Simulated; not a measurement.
All numbers below come from an electronic-structure code, DFT PBE, scalar-relativistic, plane waves, PAW. All cells share a 420 eV cutoff and Γ-centred k meshes spaced at most about 0.3 Å⁻¹ (about 0.25 or finer for metals, 2π included). No spin polarisation.

Each guess is relaxed in cell and atoms at zero pressure, on a coarse mesh first where it starts far from rest and then on a converged one. The steps can't lower the symmetry of the start, but it can rise. Energies are static (0 K, no zero-point motion).

Two unrelaxed guesses for AlB2P3:

Guess 1.

```
Al B P
1.0
     6.05636    0.00000    0.00000
    -3.02818    5.24496    0.00000
     0.00000    0.00000    5.73931
Al B P
2 4 6
Direct
  0.66667 0.33333 0.00007
  0.33333 0.66667 0.00007
  0.00000 0.00000 0.00007
  0.33333 0.00000 0.50007
  0.00000 0.33333 0.50007
  0.66667 0.66667 0.50007
  0.00000 0.00000 0.37493
  0.66667 0.33333 0.37493
  0.33333 0.66667 0.37493
  0.33333 0.00000 0.87493
  0.00000 0.33333 0.87493
  0.66667 0.66667 0.87493
```

Guess 2.

```
Al B P
1.0
     4.25534    0.00000    0.00000
    -2.12767    3.68523    0.00000
     0.00000    0.00000    7.13894
Al B P
1 2 3
Cartesian
  0.0000 0.0000 0.0000
  0.0000 2.4568 3.5695
  2.1277 1.2284 3.5695
  0.0000 2.4568 0.0000
  2.1277 1.2284 0.0000
  0.0000 0.0000 3.5695
```

Task: Where do they end, and which end is lower?

Result: Guess 1 ends lower, by 1.01 eV/atom. Guess 1: P31m at 15.2 Å³/atom → P31m at 14.6 Å³/atom; Guess 2: P6/mmm at 18.7 Å³/atom → P6/mmm at 12.2 Å³/atom. Counting P atoms around Al and B (those within 1.25 times the shortest such distance or 1.15 times the sum of covalent radii, 1.27 where that leaves under three; a plus sign parts nearer from farther groups), the end of guess 1 has Al 4, B 4 and the end of guess 2 has Al 2+6, B 2+3. End of guess 1. Conventional cell: a = 5.949 Å, c = 5.728 Å. Al has 4 P at 2.28–2.33 Å; B on a site of symmetry 3m is surrounded by 3 P at 1.94 Å and 1 P at 2.10 Å; P on a site of symmetry 3m is surrounded by 4 B at 2.08–2.10 Å; 3 more sites not described. End of guess 2. Conventional cell: a = 4.367 Å, c = 4.437 Å. Al is surrounded by 2 P at 2.22 Å and 6 P at 2.52 Å; around B lie 2 P at 2.22 Å, 3 B at 2.52 Å and 3 P at 2.52 Å; P on a site of symmetry -6m2 is surrounded by 2 B at 2.22 Å, 3 P at 2.52 Å and 3 Al at 2.52 Å; 1 more site not described.

Cells without such a test can be saddle points. Shaken at random and relaxed again, the end of guess 1 came back. Neither end is the lowest form computed: that has Al and B ordered on zinc blende sites, space group I-4m2 (No. 119) and lies 32 meV/atom below the better end. Some types were kept out of the candidates beforehand, so the set may lack a known form.
